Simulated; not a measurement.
Level of theory: DFT PBE, scalar-relativistic, plane waves, PAW. All cells share a 420 eV cutoff and Γ-centred k meshes spaced at most about 0.3 Å⁻¹ (about 0.25 or finer for metals, 2π included). No spin polarisation.

All energies are static (0 K, no zero-point motion).

Two relaxed structures of TaSb₄Au:

A.

```xyz
6
Lattice="0.0000 4.2437 4.2437 4.2437 0.0000 4.2437 4.2437 4.2437 0.0000" Properties=species:S:1:pos:R:3 pbc="T T T"
Ta    0.0000    0.0000    0.0000
Sb    3.1806    3.1806    5.3068
Sb    3.1806    5.3068    3.1806
Sb    5.3068    3.1806    3.1806
Sb    5.3068    5.3068    5.3068
Au    2.1219    2.1219    2.1219
```

B.

```xyz
6
Lattice="5.2364 0.0000 0.0000 0.0000 5.2364 0.0000 0.0000 0.0000 8.2719" Properties=species:S:1:pos:R:3 pbc="T T T"
Ta    0.0000    0.0000    0.0000
Sb    0.0000    0.0000    5.5288
Sb    0.0000    0.0000    2.7431
Sb    2.6182    0.0000    0.0000
Sb    0.0000    2.6182    0.0000
Au    2.6182    2.6182    4.1359
```

Question: Which would you expect to be lower, and how large is the difference?

Answer: B is lower, by 111 meV/atom. A has space group F-43m (No. 216), 25.5 Å³/atom and no gap on its mesh; B has space group P4/mmm (No. 123), 37.8 Å³/atom and no gap. Counting Sb atoms around Au and Ta (those within 1.25 times the shortest such distance or 1.15 times the sum of covalent radii; a plus sign parts nearer from farther groups; the shortest distance is added where it is long for a bond), A has Ta 12, Au 12 from 3.5 Å and B has Ta 6, Au 8+8 from 4.0 Å. A holds Sb–Sb bonds in all directions (shortest 2.99 Å); B holds Sb–Sb pairs (shortest 2.79 Å). The lower one is the more open, so pressure narrows the difference. Even the lower one lies +0.81 eV/atom against the reference forms of the elements (uncorrected), so neither is stable at this level. In A, Ta is surrounded by 12 Sb at 3.52 Å and 4 Au at 3.68 Å; Sb is surrounded by 6 Sb at 2.99–3.01 Å, 3 Ta at 3.52 Å and 3 Au at 3.52 Å; Au has 12 Sb at 3.52 Å and 4 Ta at 3.68 Å. In B, around Ta lie 6 Sb at 2.62–2.74 Å; around Sb on a site of symmetry 4mm lie 1 Ta at 2.74 Å, 1 Sb at 2.79 Å, 4 Sb at 3.79 Å and 4 Au at 3.96 Å; Au has 8 Sb at 3.96 Å (long contacts); 1 more site not described. Both come from invented guesses. The lowest form computed isn't among them: it has space group I422 (No. 97), 23.3 Å³/atom and lies 0.77 eV/atom below the best shown.

Spin–orbit coupling, which can matter for Au, Sb and Ta, is left out. Cells relaxed within their symmetry can be saddle points. Some candidate types were left out of the draw beforehand, so a known form may be missing.
